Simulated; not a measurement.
# Calculated gradients around a point defect for WS2 with Sc replacing W

Defect: Sc replacing W, cell charge -1, 54 atoms; a supercell of WS2 (space group P6_3/mmc) built from a COD entry, with the ions relaxed around the defect (PBE).

Space group P-6m2 (No. 187); a = 9.5400, c = 12.5000 Å, γ = 120.00°.

```csv
site,Wyckoff,site symmetry,x,y,z
Sc,1a,-6m2,0.0000,0.0000,0.0000
W2,6l,m..,0.0025,0.3380,0.0000
W6,1c,-6m2,0.3333,0.6667,0.0000
W8,1e,-6m2,0.6667,0.3333,0.0000
W10,3k,mm2,0.1111,0.8889,0.5000
W12,3k,mm2,0.1110,0.5555,0.5000
W14,3k,mm2,0.4444,0.2222,0.5000
S19,2g,3m.,0.0000,0.0000,0.3743
S20,12o,1,0.0000,0.3333,0.3744
S24,2h,3m.,0.3333,0.6667,0.3744
S26,2i,3m.,0.6667,0.3333,0.3744
S28,6n,.m.,0.1170,0.8830,0.8742
S30,6n,.m.,0.1124,0.5562,0.8740
S32,6n,.m.,0.4433,0.2217,0.8754
```

One atom of each set is listed.

Computed with an electronic-structure code: DFT, r2SCAN, plane waves and PAW, scalar-relativistic, 500 eV cutoff, Γ-centred 3×3×2 k-points, Fermi–Dirac smearing 0.01 eV, cell charge -1.

C_Q = eQV_zz/h, which is 24.18 MHz for Q = 1 b and V_zz = 10²¹ V/m²; η = (V_xx − V_yy)/V_zz.

Moments used: Q(45Sc) = -220.0 mb; Q(33S) = -69.40 mb. A dash for C_Q marks nuclei without such a moment.

The last gradient column comes from a run on the pure host: its own cell of 6 atoms at the same lattice, r2SCAN, 12×12×3 k-points, ions relaxed with PBE. Small differences can come from the two k-meshes. The host run has forces up to 0.2 eV/Å, so its positions are off equilibrium and its gradients hang on them.

Question: List the sites by distance from the defect with their parameters.

Answer: The run is not spin-polarised.

```json
{"site": "Sc", "atoms alike": "1", "distance (Å)": "0.00", "to the next image (Å)": "9.54", "V_zz (10²¹ V/m²)": "-1.49", "η": "0.00", "C_Q (MHz)": "7.93", "V_zz (η) in the pure host": "W -17.44 (0.00)"}
{"site": "S28", "atoms alike": "6", "distance (Å)": "2.49", "to the next image (Å)": "8.08", "V_zz (10²¹ V/m²)": "-7.00", "η": "0.61", "C_Q (MHz)": "11.8", "V_zz (η) in the pure host": "-4.63 (0.00)"}
{"site": "W2", "atoms alike": "6", "distance (Å)": "3.21", "to the next image (Å)": "6.33", "V_zz (10²¹ V/m²)": "-17.49", "η": "0.55", "C_Q (MHz)": "–", "V_zz (η) in the pure host": "-17.44 (0.00)"}
{"site": "S32", "atoms alike": "6", "distance (Å)": "3.98", "to the next image (Å)": "6.81", "V_zz (10²¹ V/m²)": "-4.50", "η": "0.12", "C_Q (MHz)": "7.55", "V_zz (η) in the pure host": "-4.63 (0.00)"}
{"site": "S19", "atoms alike": "2", "distance (Å)": "4.68", "to the next image (Å)": "7.82", "V_zz (10²¹ V/m²)": "-4.79", "η": "0.00", "C_Q (MHz)": "8.03", "V_zz (η) in the pure host": "-4.63 (0.00)"}
{"site": "S30", "atoms alike": "6", "distance (Å)": "5.11", "to the next image (Å)": "5.11", "V_zz (10²¹ V/m²)": "-3.82", "η": "0.10", "C_Q (MHz)": "6.40", "V_zz (η) in the pure host": "-4.63 (0.00)"}
{"site": "W8", "atoms alike": "1", "distance (Å)": "5.51", "to the next image (Å)": "5.51", "V_zz (10²¹ V/m²)": "-15.96", "η": "0.00", "C_Q (MHz)": "–", "V_zz (η) in the pure host": "-17.44 (0.00)"}
{"site": "W6", "atoms alike": "1", "distance (Å)": "5.51", "to the next image (Å)": "5.51", "V_zz (10²¹ V/m²)": "-13.54", "η": "0.00", "C_Q (MHz)": "–", "V_zz (η) in the pure host": "-17.44 (0.00)"}
{"site": "S20", "atoms alike": "12", "distance (Å)": "5.66", "to the next image (Å)": "7.90", "V_zz (10²¹ V/m²)": "-4.61", "η": "0.00", "C_Q (MHz)": "7.73", "V_zz (η) in the pure host": "-4.63 (0.00)"}
{"site": "W10", "atoms alike": "3", "distance (Å)": "6.51", "to the next image (Å)": "6.51", "V_zz (10²¹ V/m²)": "-17.52", "η": "0.00", "C_Q (MHz)": "–", "V_zz (η) in the pure host": "-17.44 (0.00)"}
{"site": "S24", "atoms alike": "2", "distance (Å)": "7.23", "to the next image (Å)": "7.23", "V_zz (10²¹ V/m²)": "-4.55", "η": "0.00", "C_Q (MHz)": "7.64", "V_zz (η) in the pure host": "-4.63 (0.00)"}
{"site": "S26", "atoms alike": "2", "distance (Å)": "7.23", "to the next image (Å)": "7.23", "V_zz (10²¹ V/m²)": "-4.64", "η": "0.00", "C_Q (MHz)": "7.78", "V_zz (η) in the pure host": "-4.63 (0.00)"}
{"site": "W12", "atoms alike": "3", "distance (Å)": "7.92", "to the next image (Å)": "7.92", "V_zz (10²¹ V/m²)": "-17.35", "η": "0.00", "C_Q (MHz)": "–", "V_zz (η) in the pure host": "-17.44 (0.00)"}
```

The nearest sites are listed, then the nearest (where missing) and the farthest of each element: 13 of 14 sites, with |V_zz| up to 17.32 on the others.

Against the pure host, among the host's own atoms, the gradient tensor moves most on S28 at 2.49 Å, by 7.17 along its most changed direction (V_zz from -4.63 to -7.00, now along another axis); on W12, the farthest listed (7.92 Å), it moves by 0.09. On S28 the largest value lies along another axis than in the host, so the two V_zz can't be compared directly.

The impurity has 6 S at 2.49 Å.

The defect repeats with the cell of 54 atoms, so it feels its images. S30, W8, W6, W10, S24, S26 and W12 lie about as near to a second image as to the first, so V_zz and η there (zeros too) aren't those beside a lone defect. The relaxation keeps the site symmetry -6m2 of the start, so the impurity can't leave its site; a start off the site could end lower. The gap on the mesh is only 0.13 eV, so the electronic state itself may be unsound. A uniform background compensates the cell's charge. Without spin–orbit coupling the gradients at and beside W can be off by some per cent, at some sites by far more. At these positions the forces reach 0.3 eV/Å with r2SCAN.

Hardware: 4 threads of Arm Neoverse V1 (aarch64; 8 cores open to the job, memory cap 8.0 GiB, no GPU), a shared host with a load of 0.4 a core. Wall time 3.1 min, CPU time 12 min, peak memory 5.6 GiB.
